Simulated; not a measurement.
The calculation used DFT PBE, scalar-relativistic, plane waves, PAW. Cutoff 420 eV, Γ-centred meshes of about 0.25 Å⁻¹ or finer for metals and 0.3 Å⁻¹ for insulators (2π included), Gaussian smearing. No spin polarisation.

These are static total energies at zero pressure.

Two forms of Si5P2 were relaxed alike.

A. Space group Cmm2 (No. 35), orthorhombic, a = 6.602 Å, b = 7.811 Å, c = 5.380 Å. Around Si on a site of symmetry mm2 lie 2 P at 2.26 Å and 2 Si at 2.49 Å; around Si on a site of symmetry m lie 4 Si at 2.39–2.54 Å; around Si on a site of symmetry 2 lie 2 P at 2.23 Å and 2 Si at 2.39 Å; around P lie 3 Si at 2.23–2.26 Å.

B. Space group R-3m (No. 166), trigonal, a = 3.778 Å, c = 32.521 Å. Si on a site of symmetry 3m is surrounded by 1 P at 2.26 Å and 3 Si at 2.33 Å; around Si on a second site of symmetry 3m lie 4 Si at 2.33–2.37 Å; around Si on a site of symmetry -3m lie 6 P at 2.47 Å; around P lie 1 Si at 2.26 Å and 3 Si at 2.47 Å.

Question: Which is lower in energy, and by how much?

Answer: B is lower, by 57 meV/atom. A has space group Cmm2 (No. 35), 19.8 Å³/atom and a gap of 0.27 eV on its mesh; B has space group R-3m (No. 166), 19.1 Å³/atom and no gap. Counting Si atoms around P (those within 1.25 times the shortest such distance or 1.15 times the sum of covalent radii; a plus sign parts nearer from farther groups), A has P 3 and B has P 1+3. A and B both hold Si–Si nets. The denser one is the lower, and pressure would at first widen the difference. Both come from trial cells of a structure search, whose lowest cell (P-3m1, 22.3 Å³/atom) lies 44 meV/atom below the lower of the two.

Kohn–Sham gaps at this level usually fall short of measured ones. Small gaps are read on the mesh alone, and bands can cross between its points. Cells relaxed within their symmetry can be saddle points. Some candidate types were left out of the draw beforehand, so a known form may be missing.

B is favoured even though A gives phosphorus its customary three bonds and a lone pair. The likely reason is strain in the silicon net. A has Si–Si contacts stretched to 2.49 and 2.54 Å, whereas those in B stay at 2.33–2.37 Å, close to the bond in elemental silicon. This relief apparently outweighs the cost of B's unusual Si site, whose 6 P neighbours lie at 2.47 Å, longer than the 2.26 Å Si–P bond elsewhere in B, as is usual for six-coordinate silicon. There the phosphorus lone pair is drawn into bonding, which also fits the denser packing.

The missing gap in B needn't mean surplus electrons. Counting the six-neighbour Si as formally Si(IV) and giving each P an octet leaves exactly enough electrons for the remaining Si–P and Si–Si bonds, so band overlap is the more probable origin. The energy order ranks two arrangements of one composition, neither of them the lowest found, and doesn't show whether Si5P2 would survive against separation into silicon and a phosphorus-richer phosphide.

Timing: 3 of the runs behind this (PBE cell relaxation; inputs of 7 to 14 atoms) took 82 s to 4.9 min of wall time each, on one thread of Intel Xeon at 2.5 GHz (Skylake/Cascade Lake). Launch command: `dft run input.yaml --threads 1 --pin off --max-ram 2560MiB --backend cpu --events-out ev --progress --plain --runs-dir out`. The hosts were shared, so the times are rough. The program was a development build.
